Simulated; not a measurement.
KSi: rattling a relaxed structure

The cell was found from a structure generator's guess, not taken from experiment.

Computed with DFT PBE, scalar-relativistic, plane waves, PAW. Settings: cutoff 420 eV, Γ-centred mesh 18×18×10 on the computed 2-atom cell, Gaussian smearing of 0.10 eV; no spin polarisation.

The cell below (2 atoms, space group P6/mmm (No. 191)) is relaxed within its symmetry.

```
K Si
1.0
     3.25265    0.00000    0.00000
    -1.62633    2.81688    0.00000
     0.00000    0.00000    6.26804
K Si
1 1
Direct
  0.00000 0.00000 0.50000
  0.00000 0.00000 0.00000
```

For the test a repeat of it with 4 atoms (edges 3.25, 5.63, 6.27 Å) was strained at random (σ = 1.5 % a component), the atoms were moved at random (σ = 0.05 Å), and all was relaxed again on a coarse 6×4×4 mesh (in the run’s order of axes) with 0.20 eV smearing, with no symmetry imposed.

The cell is a metal run without spin; a magnetic state may lie lower.

Question: Is the structure stable against such a distortion?

Answer: It doesn't return. The energy falls by 772 meV/atom on that mesh, the volume changes by -2.7 %, and the end has space group Cmmm (No. 65) at a loose tolerance. Relaxed again on an 8×8×16 mesh with 0.10 eV smearing, the new structure lies 761 meV/atom below the first (mesh in the axes of the run's cell; the cell below is made exact in the group named). Space group Cmmm (No. 65), orthorhombic, a = 7.380 Å, b = 9.640 Å, c = 3.249 Å. K is surrounded by 2 K at 3.25 Å, 8 Si at 3.55–3.58 Å and 3 K at 3.68–3.86 Å; Si has 1 Si at 2.26 Å, 2 Si at 3.25 Å and 8 K at 3.55–3.58 Å.

```cif
data_structure
_symmetry_space_group_name_H-M 'Cmmm'
_symmetry_Int_Tables_number 65
_cell_length_a 7.3797
_cell_length_b 9.6402
_cell_length_c 3.2491
_cell_angle_alpha 90.000
_cell_angle_beta 90.000
_cell_angle_gamma 90.000
_cell_volume 231.15
loop_
_atom_site_label
_atom_site_type_symbol
_atom_site_symmetry_multiplicity
_atom_site_Wyckoff_symbol
_atom_site_fract_x
_atom_site_fract_y
_atom_site_fract_z
_atom_site_occupancy
K1 K 4 i 0.50000 0.69096 0.00000 1
Si1 Si 4 h 0.65316 0.00000 0.50000 1
```

Wall-clock times, where recorded: PBE single point (4 atoms), 7.9 s; PBE cell relaxation (3 runs, 2 to 4 atoms), 77 s to 5.4 min each. They ran on one thread of Arm Neoverse N1. Launch command: `dft run input.yaml --threads 1 --pin off --max-ram 2048MiB --backend cpu --events-out ev --progress --plain --runs-dir out`. This isn't a like-for-like benchmark. The hosts were shared with other jobs. The program was a development build.
